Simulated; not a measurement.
# C monolayer under uniaxial strain along a, the zigzag direction, with the width clamped

Aim: how do the optical modes of C monolayer shift and split under this strain?

Method: DFT PBEsol, scalar-relativistic, plane waves, PAW; PAW set soft_1.

## 1. Starting point

The cell holds 2 atoms: 2 C. Its edges and angles: a = 2.460 Å, b = 2.460 Å, c = 23.800 Å, α = 90.0°, β = 90.0°, γ = 120.0°. Vacuum lies along c. The height across the vacuum is the one that the program set for its solve, not the one typed.

## 2. Bringing the structure to rest

Harmonic phonons are second derivatives at a point where the forces vanish, and they are wanted at zero stress, so atoms and cell are relaxed first. The program lengthens the typed cell of 20.0 Å along the normal to 23.8 Å, as its cut-off of the electrostatics needs, and moves no atom.

input.yaml

```yaml
crystal:
  lattice:
    - [2.46, 0.0, 0.0]
    - [-1.23, 2.13042, 0.0]
    - [0.0, 0.0, 20.0]
  atoms:
    - { symbol: C, position: [0.333333, 0.666667, 0.5] }
    - { symbol: C, position: [0.666667, 0.333333, 0.5] }
  periodic: [true, true, false]
kpoints:
  mp_grid: { grid: [21, 21, 1] }
hamiltonian:
  xc: pbesol
  pseudopotentials: { kind: paw, paw: { folder: soft_1 }, xc_functional: pbe }
scf:
  occupations: { method: gaussian, width: 0.1 }
output:
  forces: true
  stress: true
  eigenvalues: true
  write_density: true
  write_potential: true
  elf: true
  volumetric_format: npy
relax:
  adjacent_minimum: "off"
  f_tol: 0.005
  max_steps: 80
  cell: { stress_2d_tol: 0.02 }
```

Started as:

```sh
$ dft run input.yaml --threads 4 --pin off --max-ram 16384MiB --backend cpu --events-out ev --progress --plain --runs-dir out
```

Numbers of over 12 decimals in the logs are rounded to 6 here.

Log:

```text
Warning: crystal.periodic: the lattice vector that does not repeat stood 0.000° off the slab's normal, 20.000 Å along it as the deck builds it. The run solves the slab on a vector along the normal, 23.800 Å long, with every atom where it was (on the deck's vector they left 20.00 Å outside them, and the widest stretch free of ions among them is 0.00 Å). A fractional position that the run reports is one of the run's ce [...]
Warning: the atoms were moved onto the symmetric positions of the space group found under crystal.symmetry.tolerance 1.0e-5 (fractional; no operation is sought that the atoms, as they stand in a round, miss by more than twice it, and no atom is moved by as much as it), and the run uses the moved positions. Before a round's move an operation carried an atom to 2.46e-6 Å from where it should land, the largest such dist [...]
crystal.periodic: the lattice vector that does not repeat stood 0.000° off the slab's normal, 20.000 Å along it as the deck builds it. The run solves the slab on a vector along the normal, 23.800 Å long, with every atom where it was (on the deck's vector they left 20.00 Å outside them, and the widest stretch free of ions among them is 0.00 Å). A fractional position that the run reports is one of the run's cell, which [...]
Engine: dft, aarch64-unknown-linux-gnu
Pseudopotentials: kind: paw
Pseudopotential: C, paw, valence charge 4, recommended cutoff 420 eV (normal), soft_1/C.paw
Functional definition: PBEsol
  exchange = pbesol_x
  correlation = pbesol_c
Crystal: 2 atoms, lattice volume = 124.732 Å³
Basis set: ecut = 420 eV, 2353 PW (Γ), exchange–correlation on 36×36×320 points (8 copies of the dense FFT grid, shifted against one another)
Bands: 8, of which v1, the nominal top of the filled ones, is band 4 counted from 1 (3 counted from 0)
Symmetry: 24 space group operations
Space group: P6/mmm (ITA 191), of the structure as read, at distance tolerance 5.0e-5 Å
k-points: 48 of 441
Non-local potential: C, projectors of the file, l = 0: 2, l = 1: 2, l = 2: 1
PAW form: soft (Blöchl's): semilocal exchange-correlation on the pseudo side does not see the compensation charge
PAW frozen core: C, regenerated for the run's functional, and the local potential with it (the file was generated under x = pbe(κ = 0.804, μ = 0.219515), c = pbe(β = 0.066725))
PAW one-centre angular grid: C, 110 points (default); XC on 64 Gauss nodes
Initial density: superposition of atomic densities (neutral atoms: chi_scale 0, normalization atom)
Initial wavefunctions: pseudopotential atomic-orbital guess
Functional: x = pbesol(κ = 0.804, μ = 0.123457), c = pbesol(β = 0.046)
SCF iter   1: F=—  HF=-494.531174 eV  |F-HF|=—  |Δ(HF+E_count)|=         —  Δρ=4.79e-2  dr2=2.59e0  ethr=3.10e-3  ⟨swp⟩=8.8  Hψ=4137  notcnv=0
preconditioner: auto → LDOS  [metal: Δε(μ)=0.000 eV  Ē_g=18.642 eV  σ=0.100 eV  W_gap=0.00  n_scr=12 (ndim 8)  ℏωp=9.4 eV  f_vac=0.800  D(μ)=0.10/eV (n_scr^D=2)  β→1.0]
SCF iter   2: F=—  HF=-493.557545 eV  |F-HF|=—  |Δ(HF+E_count)|=   9.74e-1  Δρ=1.70e-2  dr2=3.91e-1  ethr=3.10e-3  ⟨swp⟩=4.2  Hψ=1583  notcnv=0
SCF iter   3: F=—  HF=-493.378487 eV  |F-HF|=—  |Δ(HF+E_count)|=   1.79e-1  Δρ=9.10e-4  dr2=1.00e-3  ethr=3.10e-3  ⟨swp⟩=3.4  Hψ=1275  notcnv=0
SCF iter   4: F=—  HF=-493.377543 eV  |F-HF|=—  |Δ(HF+E_count)|=   9.45e-4  Δρ=7.60e-5  dr2=3.48e-6  ethr=1.25e-5  ⟨swp⟩=3.5  Hψ=993  notcnv=0
SCF iter   5: F=—  HF=-493.377554 eV  |F-HF|=—  |Δ(HF+E_count)|=   1.15e-5  Δρ=9.98e-6  dr2=1.15e-7  ethr=1.25e-9  ⟨swp⟩=20.8  Hψ=5294  notcnv=0
iter 6 did not close the SCF: its close was put off until two iterations running show no level that it waits for move by more than its bar (scf_convergence_deferred on its scf_iter line)
SCF iter   6: F=-493.377554 eV  HF=-493.377554 eV  |F-HF|=2.17e-9  |Δ(HF+E_count)|=   3.02e-7  Δρ=6.14e-7  dr2=2.65e-10  ethr=1.25e-9  ⟨swp⟩=14.3  Hψ=3369  notcnv=0
SCF iter   7: F=-493.377554 eV  HF=-493.377554 eV  |F-HF|=2.15e-11  |Δ(HF+E_count)|=   2.20e-9  Δρ=9.11e-8  dr2=1.58e-11  ethr=3.31e-12  ⟨swp⟩=7.2  Hψ=2398  notcnv=0
SCF 1 converged in 7 iterations: F = -493.377554 eV  dr2 = 1.58e-11
  greatest PAW one-centre occupation: 0.672 electrons in one spin orbital (limit 2), on the C atom at site 1 (counted from 0), in its partial waves of l = 0
relax step   1: F+E_penalty+E_count = -493.37755435 eV  Δ(F+E_penalty+E_count) = +0.000e0 eV  max|allowed force component| = 5.736e-16 eV/Å  Δτ_max = 0.0000 Å  P = -0.231 N/m  Ω = 124.732 Å³  fix = [c, alpha, beta]  reactions: c -0.000 N/m  (7 SCF iters, dr2 threshold 1.00e-7 eV, accepted)
Crystal: 2 atoms, lattice volume = 124.647 Å³
Initial density: handed on by an earlier stage of this run
Initial wavefunctions: those handed on with the density
iter 1 solved again at ethr=1.19e-7 eV; its pass at ethr=3.10e-3 eV (dr2=9.55e-6 eV) is discarded
SCF iter   1: F=—  HF=-493.377614 eV  |F-HF|=—  |Δ(HF+E_count)|=         —  Δρ=8.27e-5  dr2=9.59e-6  ethr=1.19e-7  ⟨swp⟩=2.5  Hψ=2788  notcnv=0
preconditioner: auto → LDOS  [metal: Δε(μ)=0.000 eV  Ē_g=16.321 eV  σ=0.100 eV  W_gap=0.00  n_scr=12 (ndim 8)  ℏωp=9.4 eV  f_vac=0.822  D(μ)=0.10/eV (n_scr^D=2)  β→1.0]
SCF iter   2: F=—  HF=-493.377615 eV  |F-HF|=—  |Δ(HF+E_count)|=   1.49e-6  Δρ=3.41e-5  dr2=1.59e-6  ethr=1.19e-7  ⟨swp⟩=2.3  Hψ=595  notcnv=0
iter 3 did not close the SCF: its close was put off until two iterations running show no level that it waits for move by more than its bar (scf_convergence_deferred on its scf_iter line)
SCF iter   3: F=-493.377615 eV  HF=-493.377615 eV  |F-HF|=1.34e-8  |Δ(HF+E_count)|=   5.11e-7  Δρ=1.24e-6  dr2=1.56e-9  ethr=1.67e-9  ⟨swp⟩=13.8  Hψ=4135  notcnv=0
iter 4 did not close the SCF: its close was put off until two iterations running show no level that it waits for move by more than its bar (scf_convergence_deferred on its scf_iter line)
SCF iter   4: F=-493.377615 eV  HF=-493.377615 eV  |F-HF|=5.14e-11  |Δ(HF+E_count)|=   1.37e-8  Δρ=6.82e-8  dr2=1.92e-12  ethr=1.95e-11  ⟨swp⟩=8.4  Hψ=2750  notcnv=0
SCF iter   5: F=-493.377615 eV  HF=-493.377615 eV  |F-HF|=1.36e-12  |Δ(HF+E_count)|=  4.84e-11  Δρ=3.19e-9  dr2=1.34e-14  ethr=1.00e-12  ⟨swp⟩=6.0  Hψ=2013  notcnv=0
SCF 2 converged in 5 iterations: F = -493.377615 eV  dr2 = 1.34e-14
  greatest PAW one-centre occupation: 0.673 electrons in one spin orbital (limit 2), on the C atom at site 1 (counted from 0), in its partial waves of l = 0
relax step   2: F+E_penalty+E_count = -493.37761464 eV  Δ(F+E_penalty+E_count) = -6.030e-5 eV  max|allowed force component| = 2.961e-16 eV/Å  Δτ_max = 0.0000 Å  P = -0.086 N/m  Ω = 124.647 Å³  energy of the carried Pulay correction = +2.486e-5 eV  fix = [c, alpha, beta]  reactions: c -0.000 N/m  (5 SCF iters, dr2 threshold 1.34e-7 eV, accepted)
Crystal: 2 atoms, lattice volume = 124.596 Å³
iter 1 solved again at ethr=4.23e-8 eV; its pass at ethr=3.10e-3 eV (dr2=3.38e-6 eV) is discarded
SCF iter   1: F=—  HF=-493.377631 eV  |F-HF|=—  |Δ(HF+E_count)|=         —  Δρ=4.93e-5  dr2=3.41e-6  ethr=4.23e-8  ⟨swp⟩=2.5  Hψ=2804  notcnv=0
preconditioner: auto → LDOS  [metal: Δε(μ)=0.000 eV  Ē_g=16.322 eV  σ=0.100 eV  W_gap=0.00  n_scr=12 (ndim 8)  ℏωp=9.4 eV  f_vac=0.822  D(μ)=0.10/eV (n_scr^D=2)  β→1.0]
SCF iter   2: F=—  HF=-493.377635 eV  |F-HF|=—  |Δ(HF+E_count)|=   3.90e-6  Δρ=2.03e-5  dr2=5.65e-7  ethr=4.23e-8  ⟨swp⟩=2.3  Hψ=592  notcnv=0
iter 3 did not close the SCF: its close was put off until two iterations running show no level that it waits for move by more than its bar (scf_convergence_deferred on its scf_iter line)
SCF iter   3: F=-493.377635 eV  HF=-493.377635 eV  |F-HF|=6.98e-9  |Δ(HF+E_count)|=   1.48e-7  Δρ=7.45e-7  dr2=5.56e-10  ethr=2.33e-10  ⟨swp⟩=12.5  Hψ=3904  notcnv=0
iter 4 did not close the SCF: its close was put off until two iterations running show no level that it waits for move by more than its bar (scf_convergence_deferred on its scf_iter line)
SCF iter   4: F=-493.377635 eV  HF=-493.377635 eV  |F-HF|=2.38e-11  |Δ(HF+E_count)|=   7.08e-9  Δρ=4.05e-8  dr2=7.14e-13  ethr=6.95e-12  ⟨swp⟩=7.9  Hψ=2740  notcnv=0
iter 5 did not close the SCF: its close was put off until two iterations running show no level that it waits for move by more than its bar (scf_convergence_deferred on its scf_iter line)
SCF iter   5: F=-493.377635 eV  HF=-493.377635 eV  |F-HF|=1.36e-12  |Δ(HF+E_count)|=  2.29e-11  Δρ=2.00e-9  dr2=5.41e-15  ethr=1.00e-12  ⟨swp⟩=5.9  Hψ=1985  notcnv=0
SCF iter   6: F=-493.377635 eV  HF=-493.377635 eV  |F-HF|=1.02e-12  |Δ(HF+E_count)|=    0.00e0  Δρ=1.95e-10  dr2=4.36e-17  ethr=1.00e-12  ⟨swp⟩=4.0  Hψ=1490  notcnv=0
SCF 3 converged in 6 iterations: F = -493.377635 eV  dr2 = 4.36e-17
relax step   3: F+E_penalty+E_count = -493.37763514 eV  Δ(F+E_penalty+E_count) = -2.050e-5 eV  max|allowed force component| = 5.366e-16 eV/Å  Δτ_max = 0.0000 Å  P = +0.000 N/m  Ω = 124.596 Å³  energy of the carried Pulay correction = +3.964e-5 eV  fix = [c, alpha, beta]  reactions: c +0.000 N/m  (6 SCF iters, accepted)
Initial wavefunctions: pseudopotential atomic-orbital guess (no wavefunctions were taken with the density)
iter 1 solved again at ethr=2.71e-7 eV; its pass at ethr=3.10e-3 eV (dr2=2.17e-5 eV) is discarded
SCF iter   1: F=—  HF=-493.377583 eV  |F-HF|=—  |Δ(HF+E_count)|=         —  Δρ=2.12e-6  dr2=6.45e-10  ethr=2.71e-7  ⟨swp⟩=5.2  Hψ=5309  notcnv=0
eigensolver tolerance schedule: the retry pair's looser diagonalisation over-reported the residual by 33673.56 of it (diagonalisation noise at an unbounded share of the residual, at the tolerance the schedule requests for it); recorded, not acted on — ethr = c·dr2/N_el stays at c = 1.0e-1
preconditioner: auto → LDOS  [metal: Δε(μ)=0.000 eV  Ē_g=16.319 eV  σ=0.100 eV  W_gap=0.00  n_scr=12 (ndim 8)  ℏωp=9.4 eV  f_vac=0.822  D(μ)=0.10/eV (n_scr^D=2)  β→1.0]
SCF iter   2: F=—  HF=-493.377587 eV  |F-HF|=—  |Δ(HF+E_count)|=   4.18e-6  Δρ=2.68e-7  dr2=2.88e-11  ethr=8.06e-12  ⟨swp⟩=5.0  Hψ=1025  notcnv=0
SCF iter   3: F=-493.377587 eV  HF=-493.377587 eV  |F-HF|=1.48e-11  |Δ(HF+E_count)|=  4.49e-12  Δρ=3.39e-8  dr2=1.04e-12  ethr=1.00e-12  ⟨swp⟩=13.5  Hψ=3033  notcnv=0
SCF 4 converged in 3 iterations: F = -493.377587 eV  dr2 = 1.04e-12
relax step   4: F+E_penalty+E_count = -493.37758700 eV  Δ(F+E_penalty+E_count) = +4.814e-5 eV  max|allowed force component| = 4.996e-16 eV/Å  Δτ_max = 0.0000 Å  P = -0.001 N/m  Ω = 124.596 Å³  fix = [c, alpha, beta]  reactions: c -0.000 N/m  stress off target by 1.39e-3 N/m on what of the cell is left free  SCF on the basis re-selected at this cell (its energy is not comparable with the rows above)  (3 SCF iters)
basis re-selected at this cell: Δ(F+E_penalty+E_count) = +4.814e-5 eV, ΔP = -0.002 N/m vs the last step (what re-selecting the basis moved, of the pressure what is left beyond the Pulay correction that the steps carried, after the strain that the cell walked since its last selection, with what the two solves' SCF thresholds leave and, on support functions, any second-order correction that the steps lacked; it is no m [...]
WARN: The output density's exchange-correlation potential varies sharply where the density is thin. Do not read a vacuum level from v_tot or v_xc, or from such a field of the output density. On a cell that repeats whose density bears no net charge and no dipole along the vacuum's axis use v_es (v_loc + v_h of the components); under efield.dipole_correction with no amplitude use v_es + v_field, which holds any externa [...]
SCF converged after 3 iterations
Free energy (F): -493.377587 eV
Harris-Foulkes:  -493.377587 eV  (|F-HF|=1.48e-11)
Internal energy: -493.377075 eV  (E = F + TS)
E sigma→0 (E₀):  -493.377331 eV
Entropy (-TS):   -0.000512 eV (-0.256 meV/atom)
Fermi energy:    -4.306091 eV
--- Per-component energies (eV) ---
  E_band       = -107.751596
  E_kinetic    = 176.929998
  E_local      = -6165.491457  (includes V_loc(G=0)·N_el)
  E_nonlocal   = 47.101535
  E_hartree    = 2982.360456
  E_xc         = -93.096548
  E_vxc        = -115.067861  (∫ρ·V_xc dr)
  E_paw        = -192.445649  (= ΣΔE_a)
  E_vpaw       = -15.944788  (= ΣTr[D̂ρ^β])
  E_aug_tail   = 0.000030  (compensation charges beyond the density's cutoff)
  E_ewald      = 2751.222359
  E_core_change = 0.042201  (= ΣΔE_core)
  E_smearing   = -0.000512  (= −TS)
  E_closure    = 0.000000  (closes the sum)
  Σ components = -493.377587   (vs F -493.377587, Δ=0.00e0)
--- Forces (eV/Å), atoms counted from 1 ---
  atom   1  C      0.00000000    -0.00000000    -0.00000000
  atom   2  C      0.00000000     0.00000000     0.00000000
  max |Σ_I F_I| component: 1.48e-16 eV/Å
--- 2D stress c σ (N/m, compression-positive) ---
       -0.001395      -0.000000       0.000000
       -0.000000      -0.001395       0.000000
        0.000000       0.000000       0.000000
  P = ½ c Tr σ = -0.0014 N/m
--- Band table (eV; the first three rows and the last of 48) ---
  k-point 0: bands = ["-23.8651", "-12.0185", "-7.3067", "-7.3067", "-0.9280 (-0.9283°)", "-0.1532 (-0.1727°)", "0.4939", "0.7694"]
  k-point 1: bands = ["-23.8112", "-11.9537", "-7.5276", "-7.4249", "-0.8550 (-0.8553°)", "-0.0789 (-0.0983°)", "0.5687", "0.8439"]
  k-point 2: bands = ["-23.6499", "-11.7598", "-8.1479", "-7.7482", "-0.6361 (-0.6364°)", "0.1438 (0.1248°)", "0.7930", "1.0674"]
  k-point 47: bands = ["-16.8730", "-16.8730", "-14.9821", "-4.3061", "-4.3061", "6.2139", "8.6802", "8.6802"]
  ° read free of the cell's end (the report's vacuum.weakly_bound_levels)
--- Relaxed structure (3 steps of the walk, 3 accepted, 1 SCFs on fresh bases) ---
  F+E_penalty+E_count = -493.37758700 eV   max|allowed force component| = 4.996e-16 eV/Å   (the final SCF, on the basis selected at the relaxed cell)
  cell:  # Å, volume = 124.5962 Å³
    - [2.458661, 0.0, 0.0]
    - [-1.229330, 2.129262, 0.0]
    - [0.0, 0.0, 23.8]
  atoms:
    - { symbol: C, position: [0.333333, 0.666667, 0.420168] }
    - { symbol: C, position: [0.666667, 0.333333, 0.420168] }
```

It took 5.5 s on 4 threads of Arm Neoverse V1, shared host; peak memory 0.41 GiB; 20 s of CPU time.

Little changed from the start: no atom moved by 0.005 Å and no cell edge by 0.1 %.

This step gave:

```yaml
gap_on_the_k_mesh: 0 eV
area_per_atom: 2.618 Å²
```

Electrostatic potential energy in the ab plane at fractional z = 0.420, with atoms of C within 0.2 Å of it. With pseudopotentials it is smooth inside the atoms' cores, unlike the true potential.

Ten even steps from '0' (-74 eV) to '9' (-5 eV):
```
9998755578999
9986422468999
9863101368999
8741001478888
7520002577667
6521125654345
6543456521125
7766775200025
8888874100147
9999863101368
9999864224689
9999875557899
9999876678999
```
Columns run along a (2.5 Å; values clipped at the 3rd and 97th percentile), rows up along b (2.5 Å). Atoms in or near the plane, at fractional coordinates: C at (0.33, 0.67), C at (0.67, 0.33).

ELF in the ab plane at fractional z = 0.420, with atoms of C within 0.2 Å of it. It is the smooth field of the valence electrons, not physical close to the nuclei.

Ten even steps from '_' (0.00) to '@' (0.93):
```
__..--**%%@@@@@@%%**--..__
..--++************++--....
==****==::..::==****==----
##%%**::____::**%%##**++**
@@@@**..__..**@@@@%%****%%
@@@@**::::**@@@@@@**==**@@
@@@@**==**@@@@@@**::::**@@
@@%%****%%@@@@**..__..**@@
##**++**##%%**::____::**%%
==----==****==::..::==****
......--++************++--
____..--**%%@@@@@@%%**--..
____..==##@@@@@@@@##==..__
```
Columns run along a (2.5 Å), rows up along b (2.5 Å). Atoms in or near the plane, at fractional coordinates: C at (0.33, 0.67), C at (0.67, 0.33).

Valence density in the ab plane at fractional z = 0.420, with atoms of C within 0.2 Å of it. It is the smooth field of the valence electrons, not physical close to the nuclei.

Ten even steps from '_' (0.2 e/Å³) to '@' (2.1 e/Å³):
```
____..--++%%@@%%++--..____
__..::++##@@@@##++::..____
::--++##%%%%%%##++--::....
==++##%%####%%##++==--::--
##%%@@%%##%%@@%%##++++++++
@@@@@@%%%%@@@@@@%%######%%
@@%%######%%@@@@@@%%%%@@@@
##++++++++##%%@@%%##%%@@%%
==--::--==++##%%####%%##++
::....::--++##%%%%%%##++--
______..::++##@@@@##++::..
______..--++%%@@%%++--..__
______::==##@@@@##==::____
```
Columns run along a (2.5 Å), rows up along b (2.5 Å). Atoms in or near the plane, at fractional coordinates: C at (0.33, 0.67), C at (0.67, 0.33).

[end of part 1 of 3]

[Logs are printed without paths, hosts, clocks, repeated set-up lines and the standing remarks that a program may print on its own settings, such as how far it seeks lower states.]

[Hosts, paths, dates, database ids (printed as entryN), source tags and the programs' standing remarks are cut or masked in the printed files.]
